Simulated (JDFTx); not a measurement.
# AgAu (Fm-3m) in JDFTx: runs at scaled volumes

Single points of AgAu at other volumes, in PBE.

Program: JDFTx 1.7.0 (patched build). These are calculated values, not measurements. Logs are shortened: lines on timing, memory, paths and dates and some standing lists are left out, and cuts for length are marked. The log counts tension as positive stress, the text compression.

### 1 The crystal as given

Symmetry: Fm-3m, No. 225, cubic system. The conventional cell has a = 5.062 Å, b = 5.062 Å, c = 5.062 Å, α = 90.00°, β = 90.00°, γ = 90.00°. Ag (site symmetry m-3m) has 6 Au at 2.53 Å as nearest neighbours. Au (site symmetry m-3m) has 6 Ag at 2.53 Å as nearest neighbours.

The cell was built by a generator and needn't be a form met in nature.

### 2 Equation of state, PBE, 16.21 Å³/atom (volume scaled by 0.94)

The input, AgAu.in:

```
lattice \
    0.0000000000     4.7829576415     4.7829576415 \
    4.7829576415     0.0000000000     4.7829576415 \
    4.7829576415     4.7829576415     0.0000000000
coords-type Lattice
ion Ag     0.5000000000     0.5000000000     0.5000000000 1
ion Au     0.0000000000     0.0000000000     0.0000000000 1

ion-species pseudo/Ag.upf
ion-species pseudo/Au.upf
elec-cutoff 41 328
elec-ex-corr gga-PBE
kpoint-folding 9 9 9
elec-smearing Fermi 0.0018374661
elec-n-bands 26
electronic-SCF nIterations 100 energyDiffThreshold 1e-09
electronic-minimize nIterations 30 energyDiffThreshold 1e-7
forces-output-coords Cartesian

dump-name run.$VAR
dump End Ecomponents EigStats BandEigs Kpoints Forces Stress
```

Potentials or basis: PseudoDojo-SR-PBE-0.5-standard with smoothed tails.

Launch:

```
> jdftx -c 1 -i AgAu.in -o AgAu.out
```

The log of the run:

```text
*************** JDFTx 1.7.0 (patched build) ***************

Input parsed successfully to the following command list (including defaults):
[... the input with its defaults ...]

---------- Setting up symmetries ----------

Found 48 point-group symmetries of the bravais lattice
Found 48 space-group symmetries with basis
Applied RMS atom displacement 0 bohrs to make symmetries exact.

---------- Initializing the Grid ----------
R =
[            0      4.78296      4.78296  ]
[      4.78296            0      4.78296  ]
[      4.78296      4.78296            0  ]
unit cell volume = 218.836
G =
[  -0.656831   0.656831   0.656831  ]
[   0.656831  -0.656831   0.656831  ]
[   0.656831   0.656831  -0.656831  ]
Minimum fftbox size, Smin = [  56  56  56  ]
Chosen fftbox size, S = [  56  56  56  ]

---------- Initializing tighter grid for wavefunction operations ----------
R =
[            0      4.78296      4.78296  ]
[      4.78296            0      4.78296  ]
[      4.78296      4.78296            0  ]
unit cell volume = 218.836
G =
[  -0.656831   0.656831   0.656831  ]
[   0.656831  -0.656831   0.656831  ]
[   0.656831   0.656831  -0.656831  ]
Minimum fftbox size, Smin = [  40  40  40  ]
Chosen fftbox size, S = [  40  40  40  ]

---------- Exchange Correlation functional ----------
Initalized PBE GGA exchange.
Initalized PBE GGA correlation.

---------- Setting up pseudopotentials ----------
Width of ionic core gaussian charges (only for fluid interactions / plotting) set to 0

Reading pseudopotential file 'pseudo/Ag.upf':
  'Ag' pseudopotential, 'PBE' functional
  Generated using ONCVPSP code by D. R. Hamann
  19 valence electrons, 4 orbitals, 6 projectors, 1001 radial grid points, with lMax = 2
    4S    l: 0   occupation:  2.0   eigenvalue: -3.493089
    4P    l: 1   occupation:  6.0   eigenvalue: -2.152308
    4D    l: 2   occupation: 10.0   eigenvalue: -0.273545
    5S    l: 0   occupation:  1.0   eigenvalue: -0.161880
  Core radius for overlap checks: 1.53 bohrs.

Reading pseudopotential file 'pseudo/Au.upf':
  'Au' pseudopotential, 'PBE' functional
  Generated using ONCVPSP code by D. R. Hamann
  19 valence electrons, 4 orbitals, 7 projectors, 1001 radial grid points, with lMax = 3
    5S    l: 0   occupation:  2.0   eigenvalue: -3.982491
    5P    l: 1   occupation:  6.0   eigenvalue: -2.196962
    5D    l: 2   occupation: 10.0   eigenvalue: -0.252734
    6S    l: 0   occupation:  1.0   eigenvalue: -0.211760
  Core radius for overlap checks: 1.57 bohrs.

Initialized 2 species with 2 total atoms.

Folded 1 k-points by 9x9x9 to 729 k-points.

---------- Setting up k-points, bands, fillings ----------
Reduced to 35 k-points under symmetry.
Computing the number of bands and number of electrons
Calculating initial fillings.
nElectrons:  38.000000   nBands: 26   nStates: 35

----- Setting up reduced wavefunction bases (one per k-point) -----
average nbasis = 2743.859 , ideal nbasis = 2744.033

---------- Setting up ewald sum ----------
Optimum gaussian width for ewald sums = 2.172337 bohr.
Real space sum over 1331 unit cells with max indices [  5  5  5  ]
Reciprocal space sum over 2197 terms with max indices [  6  6  6  ]

---------- Allocating electronic variables ----------
Initializing wave functions:  linear combination of atomic orbitals
Note: number of bands (26) exceeds available atomic orbitals (20)
Ag pseudo-atom occupations:   s ( 2 1 )  p ( 6 )  d ( 10 )
Au pseudo-atom occupations:   s ( 2 1 )  p ( 6 )  d ( 10 )
	FillingsUpdate:  mu: +0.755186803  nElectrons: 38.000000
LCAOMinimize: Iter:   0  F: -285.1999102111225852  |grad|_K:  1.049e-03  alpha:  1.000e+00
	FillingsUpdate:  mu: +0.764679569  nElectrons: 38.000000
LCAOMinimize: Iter:   1  F: -285.2068801471233428  |grad|_K:  1.262e-04  alpha:  5.686e-01  linmin:  4.463e-02  cgtest: -2.128e-01
	FillingsUpdate:  mu: +0.765035036  nElectrons: 38.000000
[... 5 lines of inner loops ...]
LCAOMinimize: Iter:   4  F: -285.2069541699417528  |grad|_K:  1.998e-06  alpha:  5.329e-01  linmin: -2.765e-05  cgtest:  3.265e-03
	FillingsUpdate:  mu: +0.764803585  nElectrons: 38.000000
LCAOMinimize: Iter:   5  F: -285.2069542034257097  |grad|_K:  1.418e-08  alpha:  7.090e-01  linmin: -5.108e-03  cgtest: -4.104e-02
LCAOMinimize: Converged (|Delta F|<1.000000e-06 for 2 iters).

-------- Electronic minimization -----------
Will mix electronic density at each iteration.
	FillingsUpdate:  mu: +0.764803585  nElectrons: 38.000000
	FillingsUpdate:  mu: +0.730912565  nElectrons: 38.000000
SCF: Cycle:  0   F: -285.253554887280984   dF: -4.660e-02   |Residual|: 3.198e-02   |deigs|: 9.510e-02
	FillingsUpdate:  mu: +0.729575865  nElectrons: 38.000000
SCF: Cycle:  1   F: -285.254171771878077   dF: -6.169e-04   |Residual|: 1.669e-02   |deigs|: 6.671e-03
	FillingsUpdate:  mu: +0.729280545  nElectrons: 38.000000
SCF: Cycle:  2   F: -285.254190652673401   dF: -1.888e-05   |Residual|: 4.270e-03   |deigs|: 1.648e-03
	FillingsUpdate:  mu: +0.729421827  nElectrons: 38.000000
SCF: Cycle:  3   F: -285.254194098187838   dF: -3.446e-06   |Residual|: 8.518e-04   |deigs|: 5.142e-04
	FillingsUpdate:  mu: +0.729425817  nElectrons: 38.000000
SCF: Cycle:  4   F: -285.254194444166046   dF: -3.460e-07   |Residual|: 4.243e-04   |deigs|: 2.150e-04
	FillingsUpdate:  mu: +0.729447425  nElectrons: 38.000000
SCF: Cycle:  5   F: -285.254194509226295   dF: -6.506e-08   |Residual|: 7.416e-05   |deigs|: 1.586e-04
	FillingsUpdate:  mu: +0.729448909  nElectrons: 38.000000
SCF: Cycle:  6   F: -285.254194519622388   dF: -1.040e-08   |Residual|: 3.855e-05   |deigs|: 1.426e-04
	FillingsUpdate:  mu: +0.729451027  nElectrons: 38.000000
SCF: Cycle:  7   F: -285.254194522178580   dF: -2.556e-09   |Residual|: 1.131e-05   |deigs|: 1.359e-04
	FillingsUpdate:  mu: +0.729450819  nElectrons: 38.000000
SCF: Cycle:  8   F: -285.254194522878436   dF: -6.999e-10   |Residual|: 4.766e-06   |deigs|: 1.635e-04
	FillingsUpdate:  mu: +0.729450336  nElectrons: 38.000000
SCF: Cycle:  9   F: -285.254194523054309   dF: -1.759e-10   |Residual|: 5.122e-06   |deigs|: 1.500e-04
SCF: Converged (|Delta E|<1.000000e-09 for 2 iters).

Setting wave functions to eigenvectors of Hamiltonian

# Stress tensor in Cartesian coordinates [Eh/a0^3]:
[   -0.0014473            0            0  ]
[            0   -0.0014473            0  ]
[            0            0   -0.0014473  ]

# Ionic positions in lattice coordinates:
ion Ag   0.500000000000000   0.500000000000000   0.500000000000000 1
ion Au   0.000000000000000   0.000000000000000   0.000000000000000 1

# Forces in Cartesian coordinates:
force Ag   0.000000000000000   0.000000000000000  -0.000000000000000 1
force Au  -0.000000000000000   0.000000000000000   0.000000000000000 1

# Energy components:
   Eewald =     -214.1487478804599505
       EH =       63.0871354961642510
     Eloc =     -199.2546264036418791
      Enl =        0.6971677445569890
      Exc =      -49.3456850943166074
 Exc_core =       17.9132278055520473
       KE =       95.7974473981016388
-------------------------------------
     Etot =     -285.2540809340434862
       TS =        0.0001135890108498
-------------------------------------
        F =     -285.2541945230543092

IonicMinimize: Iter:   0  F: -285.254194523054309  |grad|_K:        nan
IonicMinimize: None of the convergence criteria satisfied after 0 iterations.

#--- Lowdin population analysis ---
# oxidation-state Ag +0.225
# oxidation-state Au +0.049

Dumping 'run.eigStats' ...
	eMin: -3.137782 at state 0 ( [ +0.000000 +0.000000 +0.000000 ] spin 0 )
	HOMO: +0.727102 at state 16 ( [ +0.000000 +0.222222 -0.444444 ] spin 0 )
	mu  : +0.729450
	LUMO: +0.747085 at state 34 ( [ +0.222222 +0.444444 -0.333333 ] spin 0 )
	eMax: +1.496179 at state 23 ( [ +0.000000 +0.444444 +0.444444 ] spin 0 )
	HOMO-LUMO gap: +0.019983
	Optical gap  : +0.050754 at state 21 ( [ +0.000000 +0.333333 -0.444444 ] spin 0 )
Done!
[note: the HOMO, LUMO and gaps printed at the end count levels as full or empty at half filling, so they show a gap where a level is partly filled]
```

It took 93 s on 1 thread of Arm Neoverse V1, shared host; peak memory 0.15 GiB.

Results:

```yaml
Free_energy: -7762.1621 eV
Pressure: 42.6 GPa
Band_gap_on_the_k_mesh: none (metal or under the smearing width)
```

### 3 Equation of state, PBE, 16.56 Å³/atom (volume scaled by 0.96)

Changes to AgAu.in since step 2:

```diff
@@ -1,5 +1,5 @@
 lattice \
-    0.0000000000     4.7829576415     4.7829576415 \
-    4.7829576415     0.0000000000     4.7829576415 \
-    4.7829576415     4.7829576415     0.0000000000
+    0.0000000000     4.8166415516     4.8166415516 \
+    4.8166415516     0.0000000000     4.8166415516 \
+    4.8166415516     4.8166415516     0.0000000000
 coords-type Lattice
```

Potentials or basis: PseudoDojo-SR-PBE-0.5-standard with smoothed tails.

Launch:

```
> jdftx -c 1 -i AgAu.in -o AgAu.out
```

It took 93 s on 1 thread of Arm Neoverse V1, shared host; peak memory 0.15 GiB.

The run converged. Its results:

| Property | Result |
| --- | --- |
| Free energy | -7762.3330 eV |
| Pressure | 36.7 GPa |
| Band gap on the k mesh | none (metal or under the smearing width) |

### 4 Equation of state, PBE, 16.90 Å³/atom (volume scaled by 0.98)

Changes to AgAu.in since step 3:

```diff
@@ -1,5 +1,5 @@
 lattice \
-    0.0000000000     4.8166415516     4.8166415516 \
-    4.8166415516     0.0000000000     4.8166415516 \
-    4.8166415516     4.8166415516     0.0000000000
+    0.0000000000     4.8498608189     4.8498608189 \
+    4.8498608189     0.0000000000     4.8498608189 \
+    4.8498608189     4.8498608189     0.0000000000
 coords-type Lattice
```

Launch:

```
> jdftx -c 1 -i AgAu.in -o AgAu.out
```

Run time: 93 s. Hardware: 1 thread of Arm Neoverse V1, shared host; peak memory 0.15 GiB.

It converged, with:

| Quantity | Value |
| --- | --- |
| Free energy | -7762.4800 eV |
| Pressure | 31.5 GPa |
| Band gap on the k mesh | none (metal or under the smearing width) |

### 5 Equation of state, PBE, 17.25 Å³/atom

Changes to AgAu.in since step 4:

```diff
@@ -1,5 +1,5 @@
 lattice \
-    0.0000000000     4.8498608189     4.8498608189 \
-    4.8498608189     0.0000000000     4.8498608189 \
-    4.8498608189     4.8498608189     0.0000000000
+    0.0000000000     4.8826311428     4.8826311428 \
+    4.8826311428     0.0000000000     4.8826311428 \
+    4.8826311428     4.8826311428     0.0000000000
 coords-type Lattice
```

Launch:

```
> jdftx -c 1 -i AgAu.in -o AgAu.out
```

Wall time 95 s (1 thread of Arm Neoverse V1, shared host); peak memory 0.16 GiB.

It converged, with:

* Free energy: -7762.6057 eV
* Pressure: 26.8 GPa
* Band gap on the k mesh: none (metal or under the smearing width)

### 6 Equation of state, PBE, 17.59 Å³/atom (volume scaled by 1.02)

Changes to AgAu.in since step 5:

```diff
@@ -1,5 +1,5 @@
 lattice \
-    0.0000000000     4.8826311428     4.8826311428 \
-    4.8826311428     0.0000000000     4.8826311428 \
-    4.8826311428     4.8826311428     0.0000000000
+    0.0000000000     4.9149673907     4.9149673907 \
+    4.9149673907     0.0000000000     4.9149673907 \
+    4.9149673907     4.9149673907     0.0000000000
 coords-type Lattice
```

Potentials or basis: PseudoDojo-SR-PBE-0.5-standard with smoothed tails.

Launch:

```
> jdftx -c 1 -i AgAu.in -o AgAu.out
```

The log of the run:

```text
*************** JDFTx 1.7.0 (patched build) ***************

Input parsed successfully to the following command list (including defaults):
[... the input with its defaults ...]

---------- Setting up symmetries ----------

Found 48 point-group symmetries of the bravais lattice
Found 48 space-group symmetries with basis
Applied RMS atom displacement 0 bohrs to make symmetries exact.

---------- Initializing the Grid ----------
R =
[            0      4.91497      4.91497  ]
[      4.91497            0      4.91497  ]
[      4.91497      4.91497            0  ]
unit cell volume = 237.461
G =
[  -0.639189   0.639189   0.639189  ]
[   0.639189  -0.639189   0.639189  ]
[   0.639189   0.639189  -0.639189  ]
Minimum fftbox size, Smin = [  60  60  60  ]
Chosen fftbox size, S = [  60  60  60  ]

---------- Initializing tighter grid for wavefunction operations ----------
R =
[            0      4.91497      4.91497  ]
[      4.91497            0      4.91497  ]
[      4.91497      4.91497            0  ]
unit cell volume = 237.461
G =
[  -0.639189   0.639189   0.639189  ]
[   0.639189  -0.639189   0.639189  ]
[   0.639189   0.639189  -0.639189  ]
Minimum fftbox size, Smin = [  44  44  44  ]
Chosen fftbox size, S = [  48  48  48  ]

---------- Exchange Correlation functional ----------
Initalized PBE GGA exchange.
Initalized PBE GGA correlation.

---------- Setting up pseudopotentials ----------
Width of ionic core gaussian charges (only for fluid interactions / plotting) set to 0

Reading pseudopotential file 'pseudo/Ag.upf':
  'Ag' pseudopotential, 'PBE' functional
  Generated using ONCVPSP code by D. R. Hamann
  19 valence electrons, 4 orbitals, 6 projectors, 1001 radial grid points, with lMax = 2
    4S    l: 0   occupation:  2.0   eigenvalue: -3.493089
    4P    l: 1   occupation:  6.0   eigenvalue: -2.152308
    4D    l: 2   occupation: 10.0   eigenvalue: -0.273545
    5S    l: 0   occupation:  1.0   eigenvalue: -0.161880
  Core radius for overlap checks: 1.53 bohrs.

Reading pseudopotential file 'pseudo/Au.upf':
  'Au' pseudopotential, 'PBE' functional
[... 28 lines left out ...]
Note: number of bands (26) exceeds available atomic orbitals (20)
Ag pseudo-atom occupations:   s ( 2 1 )  p ( 6 )  d ( 10 )
Au pseudo-atom occupations:   s ( 2 1 )  p ( 6 )  d ( 10 )
	FillingsUpdate:  mu: +0.669090471  nElectrons: 38.000000
LCAOMinimize: Iter:   0  F: -285.2240996494073215  |grad|_K:  1.085e-03  alpha:  1.000e+00
	FillingsUpdate:  mu: +0.674525079  nElectrons: 38.000000
LCAOMinimize: Iter:   1  F: -285.2315096058720201  |grad|_K:  1.140e-04  alpha:  5.647e-01  linmin:  4.832e-02  cgtest: -2.316e-01
	FillingsUpdate:  mu: +0.674648695  nElectrons: 38.000000
[... 5 lines of inner loops ...]
LCAOMinimize: Iter:   4  F: -285.2315699722665840  |grad|_K:  1.843e-06  alpha:  5.411e-01  linmin: -1.964e-05  cgtest:  3.033e-03
	FillingsUpdate:  mu: +0.674462219  nElectrons: 38.000000
LCAOMinimize: Iter:   5  F: -285.2315700002337735  |grad|_K:  1.739e-08  alpha:  6.957e-01  linmin: -2.376e-03  cgtest: -3.004e-02
LCAOMinimize: Converged (|Delta F|<1.000000e-06 for 2 iters).

-------- Electronic minimization -----------
Will mix electronic density at each iteration.
	FillingsUpdate:  mu: +0.674462219  nElectrons: 38.000000
	FillingsUpdate:  mu: +0.656540680  nElectrons: 38.000000
SCF: Cycle:  0   F: -285.273809149845306   dF: -4.224e-02   |Residual|: 2.976e-02   |deigs|: 8.117e-02
	FillingsUpdate:  mu: +0.655361852  nElectrons: 38.000000
SCF: Cycle:  1   F: -285.274390489544714   dF: -5.813e-04   |Residual|: 1.597e-02   |deigs|: 6.837e-03
	FillingsUpdate:  mu: +0.655018306  nElectrons: 38.000000
SCF: Cycle:  2   F: -285.274410172090541   dF: -1.968e-05   |Residual|: 3.524e-03   |deigs|: 1.811e-03
	FillingsUpdate:  mu: +0.655091696  nElectrons: 38.000000
SCF: Cycle:  3   F: -285.274413356877290   dF: -3.185e-06   |Residual|: 9.787e-04   |deigs|: 4.154e-04
	FillingsUpdate:  mu: +0.655111770  nElectrons: 38.000000
SCF: Cycle:  4   F: -285.274413779635893   dF: -4.228e-07   |Residual|: 4.729e-04   |deigs|: 1.779e-04
	FillingsUpdate:  mu: +0.655133959  nElectrons: 38.000000
SCF: Cycle:  5   F: -285.274413845112235   dF: -6.548e-08   |Residual|: 6.824e-05   |deigs|: 1.165e-04
	FillingsUpdate:  mu: +0.655135266  nElectrons: 38.000000
SCF: Cycle:  6   F: -285.274413855939088   dF: -1.083e-08   |Residual|: 3.198e-05   |deigs|: 9.751e-05
	FillingsUpdate:  mu: +0.655137361  nElectrons: 38.000000
SCF: Cycle:  7   F: -285.274413858652338   dF: -2.713e-09   |Residual|: 7.456e-06   |deigs|: 8.492e-05
	FillingsUpdate:  mu: +0.655137452  nElectrons: 38.000000
SCF: Cycle:  8   F: -285.274413859439846   dF: -7.875e-10   |Residual|: 3.593e-06   |deigs|: 7.261e-05
	FillingsUpdate:  mu: +0.655137294  nElectrons: 38.000000
SCF: Cycle:  9   F: -285.274413859673359   dF: -2.335e-10   |Residual|: 3.041e-06   |deigs|: 6.535e-05
SCF: Converged (|Delta E|<1.000000e-09 for 2 iters).

Setting wave functions to eigenvectors of Hamiltonian

# Stress tensor in Cartesian coordinates [Eh/a0^3]:
[ -0.000768171            0            0  ]
[            0 -0.000768171            0  ]
[            0            0 -0.000768171  ]

# Ionic positions in lattice coordinates:
ion Ag   0.500000000000000   0.500000000000000   0.500000000000000 1
ion Au   0.000000000000000   0.000000000000000   0.000000000000000 1

# Forces in Cartesian coordinates:
force Ag  -0.000000000000000  -0.000000000000000   0.000000000000000 1
force Au  -0.000000000000000  -0.000000000000000   0.000000000000000 1

# Energy components:
   Eewald =     -208.3969859150230093
       EH =       66.3370372031851048
     Eloc =     -208.1694600245097035
      Enl =        0.6731801516683809
      Exc =      -49.2800532785489054
 Exc_core =       17.9132265821802257
       KE =       95.6487529604668936
-------------------------------------
     Etot =     -285.2743023205810573
       TS =        0.0001115390922787
-------------------------------------
        F =     -285.2744138596733592

IonicMinimize: Iter:   0  F: -285.274413859673359  |grad|_K:  3.551e-41
IonicMinimize: Converged (|grad|_K<1.000000e-04).

#--- Lowdin population analysis ---
# oxidation-state Ag +0.228
# oxidation-state Au +0.032

Dumping 'run.eigStats' ...
	eMin: -3.205846 at state 0 ( [ +0.000000 +0.000000 +0.000000 ] spin 0 )
	HOMO: +0.652579 at state 16 ( [ +0.000000 +0.222222 -0.444444 ] spin 0 )
	mu  : +0.655137
	LUMO: +0.671533 at state 34 ( [ +0.222222 +0.444444 -0.333333 ] spin 0 )
	eMax: +1.402597 at state 23 ( [ +0.000000 +0.444444 +0.444444 ] spin 0 )
	HOMO-LUMO gap: +0.018954
	Optical gap  : +0.047741 at state 21 ( [ +0.000000 +0.333333 -0.444444 ] spin 0 )
Done!
[note: the HOMO, LUMO and gaps printed at the end count levels as full or empty at half filling, so they show a gap where a level is partly filled]
```

It took 2.9 min on 1 thread of Arm Neoverse V1, shared host; peak memory 0.16 GiB.

Results:

```yaml
Free_energy: -7762.7123 eV
Pressure: 22.6 GPa
Band_gap_on_the_k_mesh: none (metal or under the smearing width)
```

### 7 Equation of state, PBE, 17.94 Å³/atom (volume scaled by 1.04)

Changes to AgAu.in since step 6:

```diff
@@ -1,5 +1,5 @@
 lattice \
-    0.0000000000     4.9149673907     4.9149673907 \
-    4.9149673907     0.0000000000     4.9149673907 \
-    4.9149673907     4.9149673907     0.0000000000
+    0.0000000000     4.9468836576     4.9468836576 \
+    4.9468836576     0.0000000000     4.9468836576 \
+    4.9468836576     4.9468836576     0.0000000000
 coords-type Lattice
```

Launch:

```
> jdftx -c 1 -i AgAu.in -o AgAu.out
```

It took 2.9 min on 1 thread of Arm Neoverse V1, shared host; peak memory 0.17 GiB.

Results (log left out):

- Free energy: -7762.8018 eV
- Pressure: 18.9 GPa
- Band gap on the k mesh: none (metal or under the smearing width)

### 8 Equation of state, PBE, 18.28 Å³/atom (volume scaled by 1.06)

Changes to AgAu.in since step 7:

```diff
@@ -1,5 +1,5 @@
 lattice \
-    0.0000000000     4.9468836576     4.9468836576 \
-    4.9468836576     0.0000000000     4.9468836576 \
-    4.9468836576     4.9468836576     0.0000000000
+    0.0000000000     4.9783933203     4.9783933203 \
+    4.9783933203     0.0000000000     4.9783933203 \
+    4.9783933203     4.9783933203     0.0000000000
 coords-type Lattice
```

Launch:

```
> jdftx -c 1 -i AgAu.in -o AgAu.out
```

Wall time 2.9 min (1 thread of Arm Neoverse V1, shared host); peak memory 0.17 GiB.

The run converged. Its results:

```
Free energy            : -7762.8761 eV
Pressure               : 15.5 GPa
Band gap on the k mesh : none (metal or under the smearing width)
```
